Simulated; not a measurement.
CsSnF3, cubic perovskite, relaxed with r2SCAN. It is cubic, Pm-3m (No. 221); a = 4.734 Å in the conventional setting, 21.22 Å³ an atom. Cs has 12 F at 3.35 Å; Sn has 6 F at 2.37 Å; F has 2 Sn at 2.37 Å and 4 Cs at 3.35 Å.

The axes x, y and z are those of this cell:
```
Cs Sn F
1.0
     4.73447    0.00000    0.00000
     0.00000    4.73447    0.00000
     0.00000    0.00000    4.73447
Cs Sn F
1 1 3
Cartesian
  0.0000 0.0000 0.0000
  2.3672 2.3672 2.3672
  2.3672 2.3672 0.0000
  2.3672 0.0000 2.3672
  0.0000 2.3672 2.3672
```

Unstrained: With PBE the gap is 1.528 eV and direct, at R. r2SCAN gives a direct gap of 1.770 eV at R. The HSE06 gap is direct at R: 2.333 eV. Meshes: PBE 6×6×6, r2SCAN 6×6×6, HSE06 4×4×4. Strains are changes of length per length, and xy shears are angles. After each strain the atoms were relaxed again with r2SCAN in this cell and within any symmetry left, so distortions that break it or need a larger cell weren't tested; points keep the names that they have in the unstrained zone. The cell comes from a prototype generator: it can be a known phase or a hypothetical one. Spin polarisation is off.

**Question.** One strain changed the r2SCAN stress by xx -0.65, yy -0.65, zz -1.92 GPa (compression positive) and the gap by +0.036 eV (PBE), +0.037 eV (r2SCAN), +0.054 eV (HSE06). Which kind of strain was it, and roughly how large?

**Answer.** Uniaxial +2.5 % along z, other directions held. The pattern of the stress gives the kind; the size needs the stiffness, so it is an estimate.

**Question.** Estimate what xy shear, engineering strain (angle) +1.5 % does to the gap.

**Answer.** PBE: the gap goes from 1.528 to 1.481 eV (-0.047 eV). r2SCAN: the gap goes from 1.770 to 1.718 eV (-0.052 eV). HSE06: the gap goes from 2.333 to 2.282 eV (-0.051 eV). The r2SCAN energy rises by 0.2 meV an atom.

**Question.** Estimate what epitaxial +2.0 % in the xy plane, free normal strain -1.17 % does to the gap.

**Answer.** PBE: the gap goes from 1.528 to 1.608 eV (+0.080 eV). r2SCAN: the gap goes from 1.770 to 1.854 eV (+0.084 eV). HSE06: the gap goes from 2.333 to 2.433 eV (+0.100 eV). The r2SCAN energy rises by 5.0 meV an atom.

**Question.** Estimate what uniaxial +4.0 % along x, other directions held does to the gap.

**Answer.** PBE: the gap goes from 1.528 to 1.582 eV (+0.054 eV). r2SCAN: the gap goes from 1.770 to 1.825 eV (+0.055 eV). HSE06: the gap goes from 2.333 to 2.415 eV (+0.082 eV). The r2SCAN energy rises by 8.2 meV an atom.

Spin-orbit coupling is left out.

The meshes of the hybrids are coarse, so their gaps aren't converged to the digits shown.

Wall time of the runs with 5 atoms in the input: PBE single point (5 runs), 1.3 to 2.9 s each; r2SCAN single point (5 runs), 3.3 to 7.5 s each; HSE06 single point (5 runs), 39 to 50 s each. They ran on 4 threads of Arm Neoverse V1. Launch command: `dft run input.yaml --threads 4 --pin off --max-ram 4608MiB --backend cpu --events-out ev --progress --plain --runs-dir out`. Each time covers all that its run computed. The hosts were shared, and the program was a development build.
